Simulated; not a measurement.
# Ti3Ni: a trial structure relaxed, part 2 of 2

The task: take a trial cell of Ti3Ni to zero force and stress.

DFT PBE, scalar-relativistic, plane waves, PAW. The steps go on from the part before.

## 4. Relaxation on the finer mesh

The end of the coarse run is made exact in the group found at a tolerance of 0.06 Å and reduced to its primitive cell.

File input.yaml:

```yaml
crystal:
  lattice:
    - [-2.5374084626, 2.5374084626, 2.5374084626]
    - [2.5374084626, -2.5374084626, 2.5374084626]
    - [2.5374084626, 2.5374084626, -2.5374084626]
  atoms:
    - { symbol: Ti, position: [0.0, 0.5, 0.5], spin: 0.26 }
    - { symbol: Ti, position: [0.5, 0.0, 0.5], spin: 0.26 }
    - { symbol: Ti, position: [0.5, 0.5, 0.0], spin: 0.26 }
    - { symbol: Ni, position: [0.0, 0.0, 0.0] }
basis:
  ecutwfc: 420
kpoints:
  mp_grid: { grid: [14, 14, 14] }
hamiltonian:
  xc: pbe
scf:
  occupations: { method: gaussian, width: 0.1 }
output:
  forces: true
  stress: true
  eigenvalues: true
  populations: true
magnetization:
  spin_polarized: true
relax:
  adjacent_minimum: "off"
  f_tol: 0.01
  max_steps: 80
  cell: { stress_tol: 0.05 }
```

Run with:

```
dft run input.yaml --threads 1 --pin off --max-ram 2560MiB --backend cpu --events-out ev --progress --plain --runs-dir out
```

The program printed, cut to the lines that bear on the results:

```text
Warning: RAYON_NUM_THREADS=1 ignored (pool sized by the plan → 1); use --threads N
[...]
Pseudopotentials: kind: paw
Pseudopotential: Ti, paw, valence charge 12, recommended cutoff 420 eV (normal), Ti.paw
Pseudopotential: Ni, paw, valence charge 18, recommended cutoff 420 eV (normal), Ni.paw
Functional definition: PBE
[...]
Crystal: 4 atoms, lattice volume = 65.348 Å³
Basis set: ecut = 420 eV, 1253 PW (Γ), exchange–correlation on 60×60×60 points (8 copies of the dense FFT grid, shifted against one another)
Bands: 33, of which v1, the nominal top of the filled ones, is band 27 counted from 1 (26 counted from 0)
Symmetry: 48 space group operations
Space group: Im-3m (ITA 229), of the structure as read, at distance tolerance 4.0e-5 Å
Magnetic group: BNS 229.140 (UNI 1642), of the structure as read, at distance tolerance 4.0e-5 Å
k-points: 104 of 2744
[...]
Starting moments: Σ|m| = 0.78 μB on 3 of 4 sites
[...]
WARN: the starting moments were not kept: the SCF closed with an absolute magnetisation of 4.0e-7 μB, where they sum to 0.78 μB in size (3 sites). That is at most 0.1 of that sum. Measured as dr2_m measures the in/out step, that magnetisation stands 2.2e-14 eV from none, at or under the [...]
       -0.048559       0.000000      -0.000000
       -0.000000      -0.048559      -0.000000
       -0.000000       0.000000      -0.048559
  P = ⅓ Tr σ = -0.0486 GPa (-0.486 kbar)
--- Band table (eV; the first three rows and the last of 208) ---
[...]
--- Relaxed structure (2 steps of the walk, 2 accepted, 1 SCFs on fresh bases) ---
  F+E_penalty+E_count = -13336.85220128 eV   max|allowed force component| = 1.641e-29 eV/Å   (the final SCF, on the basis selected at the relaxed cell)
  cell:  # Å, volume = 65.1883 Å³
    - [-2.535341961955063, 2.535341961955063, 2.535341961955063]
    - [2.535341961955063, -2.535341961955063, 2.535341961955063]
    - [2.535341961955063, 2.535341961955063, -2.535341961955063]
  atoms:
    - { symbol: Ti, position: [-4.2103855163292203e-36, 0.5, 0.5] }
    - { symbol: Ti, position: [0.5, 3.858612386789712e-37, 0.5] }
    - { symbol: Ti, position: [0.5, 0.5, 4.2071035527036847e-36] }
    - { symbol: Ni, position: [2.5634036342281052e-37, -6.547488800679017e-37, -5.342997936403161e-37] }
--- Löwdin populations: 4 sites ---
  site symbol       q [e]    m [muB]
     0     Ti     11.8731    -0.0000
     1     Ti     11.8731    -0.0000
     2     Ti     11.8731    -0.0000
     3     Ni     17.8102    -0.0000
  spilling = 0.010563 (of n_electrons = 54.000000)
```

Run time: 93 s. Hardware: 1 thread of Arm Neoverse V2, shared host; peak memory 0.6 GiB.

The steps of the relaxation:

| step | energy from step 1 (eV/cell) | largest force component (eV/Å) | pressure (GPa) | volume (Å³) |
| --- | --- | --- | --- | --- |
| 1 | 0.0000 | 0.0000 | -0.29 | 65.35 |
| 2 | -0.0002 | 0.0000 | -0.05 | 65.19 |
| 3 | -0.0002 | 0.0000 | -0.05 | 65.19 |

Step 1 is the start. Step 3 repeats the geometry before it on a plane-wave basis chosen anew for that cell, so its energy need not be comparable with the rows above.

Lengths and angles in the start's conventional setting:

|  | before | after | change |
| --- | --- | --- | --- |
| a (Å) | 5.075 | 5.071 | -0.1 % |
| b (Å) | 5.075 | 5.071 | -0.1 % |
| c (Å) | 5.075 | 5.071 | -0.1 % |
| volume (Å³/atom) | 16.34 | 16.30 | -0.2 % |
| shortest distance (Å) | 2.537 | 2.535 | -0.1 % |
| space group (0.01 Å) | Im-3m | Im-3m | same |

Forces and stress were held to the start's 48 operations: a distortion of lower symmetry was not tested.

By site:

| atom | Löwdin electrons |
| --- | --- |
| Ti1 | 11.87 |
| Ti2 | 11.87 |
| Ti3 | 11.87 |
| Ni4 | 17.81 |

The Löwdin counts miss 0.57 of the 54 electrons, which the atomic orbitals do not span, so they are no charges.

## 5. Changed: mp_grid.shift [0.5, 0.5, 0.5]

File input.yaml:

```yaml
crystal:
  lattice:
    - [-2.535341962, 2.535341962, 2.535341962]
    - [2.535341962, -2.535341962, 2.535341962]
    - [2.535341962, 2.535341962, -2.535341962]
  atoms:
    - { symbol: Ti, position: [0.0, 0.5, 0.5], spin: 0.26 }
    - { symbol: Ti, position: [0.5, 0.0, 0.5], spin: 0.26 }
    - { symbol: Ti, position: [0.5, 0.5, 0.0], spin: 0.26 }
    - { symbol: Ni, position: [0.0, 0.0, 0.0] }
basis:
  ecutwfc: 420
kpoints:
  mp_grid: { grid: [14, 14, 14], shift: [0.5, 0.5, 0.5] }
hamiltonian:
  xc: pbe
scf:
  occupations: { method: gaussian, width: 0.1 }
output:
  forces: true
  eigenvalues: true
  stress: true
magnetization:
  spin_polarized: true
```

Run with:

```
dft run input.yaml --threads 1 --pin off --max-ram 2560MiB --backend cpu --events-out ev --progress --plain --runs-dir out
```

The program printed, cut to the lines that bear on the results:

```text
Warning: RAYON_NUM_THREADS=1 ignored (pool sized by the plan → 1); use --threads N
[...]
[... 4 set-up lines as earlier in the session ...]
[...]
Crystal: 4 atoms, lattice volume = 65.188 Å³
Basis set: ecut = 420 eV, 1253 PW (Γ), exchange–correlation on 60×60×60 points (8 copies of the dense FFT grid, shifted against one another)
Bands: 33, of which v1, the nominal top of the filled ones, is band 27 counted from 1 (26 counted from 0)
[... 2 set-up lines as earlier in the session ...]
Magnetic group: BNS 229.140 (UNI 1642), of the structure as read, at distance tolerance 4.0e-5 Å
k-points: 100 of 2744
[...]
Starting moments: Σ|m| = 0.78 μB on 3 of 4 sites
[...]
WARN: the starting moments were not kept: the SCF closed with an absolute magnetisation of 1.9e-5 μB, where they sum to 0.78 μB in size (3 sites). That is at most 0.1 of that sum. Measured as dr2_m measures the in/out step, that magnetisation stands 5.3e-11 eV from none, at or under the [...]
SCF converged after 12 iterations
Magnetization: -0.0000 μB (27.0000 up, 27.0000 down)
Absolute magnetization: 0.0000 μB (∫|ρ↑−ρ↓|, with the PAW one-centre terms)
Spin contamination: 0.0000 ħ² per cell (⟨S²⟩ above its minimum at these occupations)
Per-site moments (μB) at R_I (Å): [(-4.309789650152603e-6, 1.045828559325), (-4.3097896501998694e-6, 1.045828559325), (-4.309789650129512e-6, 1.045828559325), (1.7175707531083143e-6, 1.045828559325)]
Free energy (F): -13336.852092 eV
[...]
E sigma→0 (E₀):  -13336.837582 eV
Entropy (-TS):   -0.029020 eV (-7.255 meV/atom)
Fermi energy:    13.419530 eV
[...]
--- Forces (eV/Å), atoms counted from 1 ---
  atom   1  Ti     0.00000000    -0.00000000     0.00000000
  atom   2  Ti     0.00000000     0.00000000     0.00000000
  atom   3  Ti     0.00000000    -0.00000000    -0.00000000
  atom   4  Ni    -0.00000000     0.00000000    -0.00000000
[...]
--- Stress (GPa, compression-positive) ---
       -0.047116       0.000000       0.000000
       -0.000000      -0.047116      -0.000000
        0.000000       0.000000      -0.047116
  P = ⅓ Tr σ = -0.0471 GPa (-0.471 kbar)
--- Band table (eV; the first three rows and the last of 200) ---
[...]
```

It took 29 s on 1 thread of Arm Neoverse V2, shared host; peak memory 0.64 GiB.

| run | ending | energy change | pressure (GPa) | gap (eV) | force (eV/Å) | cycles | time |
| --- | --- | --- | --- | --- | --- | --- | --- |
| step 4 | converged | 0 | 0.0 | 0.00 | 0.00 | - | 93 s |
| variant | converged | 0.0 meV/atom | 0.0 | 0.00 | 0.00 | 12 | 29 s |

Changing the k-point mesh leaves the energy as it was (0.0 meV/atom).

## 6. Outcome

The summary covers parts 1 to 2. Changes of volume or cell count from the first structure of part 1.

```
                              quantity                                                                      value
symmetry at the end (tolerance 0.05 Å)                                                space group Im-3m (No. 229)
                     conventional cell  a = 5.071 Å, b = 5.071 Å, c = 5.071 Å, α = 90.00°, β = 90.00°, γ = 90.00°
                                volume                                                              16.30 Å³/atom
              energy over the elements                                                              +0.47 eV/atom
                       gap on the mesh                                                               none (metal)
```

**Reading.** The space group Im-3m (No. 229) is kept, and the volume per atom grows by 2.3 % from the first guess. With a positive formation energy it can't be a ground state. No finished test with a distortion of lower symmetry is shown, so the end may be a saddle point. Other magnetic orders were not searched.
